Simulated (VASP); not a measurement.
Cr:

```xyz
3
Lattice="3.4413 0.0000 0.0000 -1.7206 2.9802 0.0000 0.0000 0.0000 3.9042" Properties=species:S:1:pos:R:3 pbc="T T T"
Cr    0.7757    0.0000    1.3014
Cr   -0.3878    0.6717    2.6028
Cr    1.3328    2.3085    0.0000
```

The cell was built by a generator and needn't be a form met in nature.

| Item | Value |
| --- | --- |
| Program | VASP 6.6.1 |
| Task | relaxation of cell and atoms |
| Functional | PBEsol |
| Potentials or basis | VASP PAW PBE potentials, release 64 (Cr_pv) |
| Cutoff | 600 eV |
| k mesh | 6 × 6 × 4 |
| Occupations | gaussian, width 0.1 eV |
| Spin | no spin polarisation |

At the start: pressure 20.8 GPa; volume 13.35 Å³/atom.

Where does the relaxation end?

Over 26 steps the energy falls by 1832.4 meV/atom and the volume is 11.11 Å³/atom (-16.8 %); space group R-3m (No. 166, to 0.05 Å).

The path:
| step | energy change (eV) | largest force (eV/Å) | pressure (GPa) | volume (Å³) |
| --- | --- | --- | --- | --- |
| 1 | 0.0000 | 5.7495 | 20.75 | 40.04 |
| 2 | -0.3606 | 0.2184 | -33.36 | 50.85 |
| 3 | -1.1916 | 1.3643 | -18.54 | 44.77 |
| 4 | -2.2642 | 0.8969 | -5.07 | 38.14 |
| 5 | -2.3881 | 0.6301 | 6.03 | 35.90 |
| 6 | -2.3892 | 0.5689 | 8.13 | 35.56 |
| 7 | -2.7365 | 0.4250 | 1.92 | 36.08 |
| 8 | -2.8788 | 2.0366 | 0.20 | 36.58 |
| 9 | -3.0489 | 2.2556 | -1.40 | 36.80 |
| 10 | -3.3553 | 2.5636 | -3.34 | 37.06 |
| 11 | -3.5595 | 2.5505 | 1.42 | 36.70 |
| 12 | -3.5880 | 2.6296 | -2.10 | 36.99 |
| 13 | -3.9280 | 2.4846 | -4.39 | 36.76 |
| 14 | -4.7483 | 1.9940 | -9.44 | 35.99 |
| 15 | -4.9176 | 0.3340 | -0.07 | 34.00 |
| 16 | -5.2174 | 1.0899 | -10.56 | 35.13 |
| 17 | -5.2416 | 0.6616 | -8.90 | 34.81 |
| 18 | -5.4020 | 0.1334 | 8.06 | 32.54 |
| 19 | -5.4048 | 0.0176 | 5.71 | 32.79 |
| 20 | -5.4857 | 0.1908 | -1.61 | 33.51 |
| 21 | -5.4877 | 0.2249 | -2.78 | 33.66 |
| 22 | -5.4949 | 0.1355 | 1.56 | 33.15 |
| 23 | -5.4952 | 0.1511 | 0.81 | 33.24 |
| 24 | -5.4970 | 0.0522 | 0.05 | 33.33 |
| 25 | -5.4972 | 0.0197 | -0.23 | 33.36 |
| 26 | -5.4973 | 0.0014 | 0.10 | 33.32 |

Final structure:
```
CELL_PARAMETERS angstrom
3.92875 0.00000 0.00000
-1.96437 3.40239 0.00000
0.00000 0.00000 2.49256
ATOMIC_POSITIONS crystal
Cr 0.33331 0.00000 0.33333
Cr 0.00000 0.33331 0.66667
Cr 0.66669 0.66669 0.00000
```

Caveat: the k mesh is coarse (spacing up to 0.40 Å⁻¹), so the values aren't converged; the volume moved by over 15 % at a fixed basis, so the end points are rough; the PAW data sets were made with another functional, which shifts forces and pressure a little; the run has no spin polarisation.

Timing: the PBEsol cell relaxation behind this (3 atoms in its input) needed 7 min of wall time on one MPI rank of Intel Xeon 6975P-C (Granite Rapids). Command: `mpirun -np 1 vasp_std > vasp.out`. The host was shared with other jobs.
